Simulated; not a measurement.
## Energy ranking of Tm3F structures

All numbers below come from DFT PBE, scalar-relativistic, plane waves, PAW, and for the lanthanide a 4f-in-core norm-conserving potential. Settings: cutoff 690 eV, Γ-centred meshes spaced at most about 0.3 Å⁻¹, and about 0.25 Å⁻¹ or finer for metals (2π included), Gaussian smearing. No spin polarisation.

Formation energies are uncorrected and refer to the elements' standard structures at the same level (F₂ as a molecule).

All energies are static (0 K, no zero-point motion). Larger cells and other orderings weren't all tried, so the list isn't exhaustive. For metals, differences of a few meV/atom aren't resolved.

Invented guesses were relaxed alike, and ends that match in structure were merged. ΔE counts from the first row. Coordination counts Tm atoms around F (those within 1.25 times the shortest such distance or 1.15 times the sum of covalent radii; a plus sign parts nearer from farther groups; the shortest distance is added where it is long for a bond). The ends were matched against large subsets of the Crystallography Open Database and the Materials Project, so a missing match doesn't prove that a structure is unreported.

| # | reached from | type and space group | atoms | Å³/atom | coordination | ΔE (meV/atom) | gap on mesh (eV) | in databases |
| --- | --- | --- | --- | --- | --- | --- | --- | --- |
| 1 | a relaxed cell, shaken at random and relaxed again | Amm2 (No. 38) | 4 | 26.3 | F 3 | 0 | 0.00 | no match |
| 2 | a relaxed cell, shaken at random and relaxed again | Amm2 (No. 38) | 4 | 24.9 | F 4 | 43 | 0.00 | no match |
| 3 | Mn3Fe type (Pmmm), changed on relaxing | P4/mmm (No. 123) | 4 | 23.7 | F 8 from 3.0 Å | 351 | 0.00 | no match |
| 4 | InPd3 type (P4/mmm) | P4/mmm (No. 123) | 4 | 25.4 | F 8+4 from 3.2 Å | 718 | 0.00 | no match |
| 5 | NaIn3 type (I4/mmm) | I4/mmm (No. 139) | 4 | 26.2 | F 4+8 from 3.0 Å | 885 | 0.00 | no match |
| 6 | random cell | Pm-3m (No. 221) | 4 | 26.0 | F 12 from 3.3 Å | 973 | 0.00 | no match |
| 7 | random cell | Im-3m (No. 229) | 4 | 25.8 | F 6 from 3.0 Å | 981 | 0.00 | no match |
| 8 | random cell | BiF3 (D0_3), Fm-3m (No. 225) | 4 | 26.4 | F 8+6 from 3.2 Å | 1063 | 0.00 | no match |

The lowest: Space group Amm2 (No. 38), orthorhombic, a = 3.534 Å, b = 3.520 Å, c = 16.920 Å. Tm on its first site has 12 Tm at 3.42–3.53 Å; Tm on its second site has 2 F at 2.28 Å, 8 Tm at 3.51–3.53 Å and 2 Tm at 4.06 Å; Tm on its third site is surrounded by 1 F at 2.22 Å, 8 Tm at 3.42–3.53 Å and 2 Tm at 4.06 Å; around F lie 3 Tm at 2.22–2.28 Å. Its energy over the elements is −1.15 eV/atom. A negative formation energy is needed for stability but isn't enough: competing phases decide. An observed structure of this formula, if there is one, may be missing.

```
Tm F
1.0
     3.53404    0.00000    0.00000
     0.00000    1.76018    8.46024
     0.00000   -1.76018    8.46024
Tm F
3 1
Direct
  0.50000 0.24721 0.24721
  0.00000 0.60150 0.60150
  0.00000 0.88522 0.88522
  0.00000 0.01626 0.01626
```

The second: Space group Amm2 (No. 38), orthorhombic, a = 3.413 Å, b = 10.159 Å, c = 5.741 Å. Tm on a site of symmetry mm2 is surrounded by 2 F at 2.42 Å, 6 Tm at 3.41–3.54 Å and 8 Tm at 3.79–3.96 Å; Tm on a site of symmetry m has 1 F at 2.22 Å, 7 Tm at 3.32–3.54 Å, 1 F at 3.67 Å and 4 Tm at 3.79–3.96 Å; F is surrounded by 2 Tm at 2.22 Å and 2 Tm at 2.42 Å. Counting Tm atoms around F, the first has F 3 and the second has F 4. Shaken at random and relaxed again, row 3 falls into row 1, 0.35 eV/atom lower, so it is a saddle point or a shallow minimum. Shaken at random and relaxed again, row 4 falls into row 2, 0.68 eV/atom lower, so it is a saddle point or a shallow minimum. Cells without such a test can be saddle points.

```yaml
crystal:
  lattice:
    - [3.41267, 0.00000, 0.00000]
    - [0.00000, 5.07944, 2.87034]
    - [0.00000, -5.07944, 2.87034]
  atoms:
    - { symbol: Tm, position: [0.50000, 0.65157, 0.65157] }
    - { symbol: Tm, position: [0.00000, 0.03225, 0.36725] }
    - { symbol: Tm, position: [0.00000, 0.36725, 0.03225] }
    - { symbol: F, position: [0.00000, 0.95044, 0.95044] }
```

Some types were kept out of the candidates beforehand, so the set may lack a known form.

The lanthanide is trivalent by construction, without f bands, f moments or other valences. The reference runs of the other elements, and any phases without the lanthanide, used 420 eV, which shifts energies against them by under 10 meV/atom. The lanthanide's reference is the lowest of its hcp, dhcp and fcc cells.
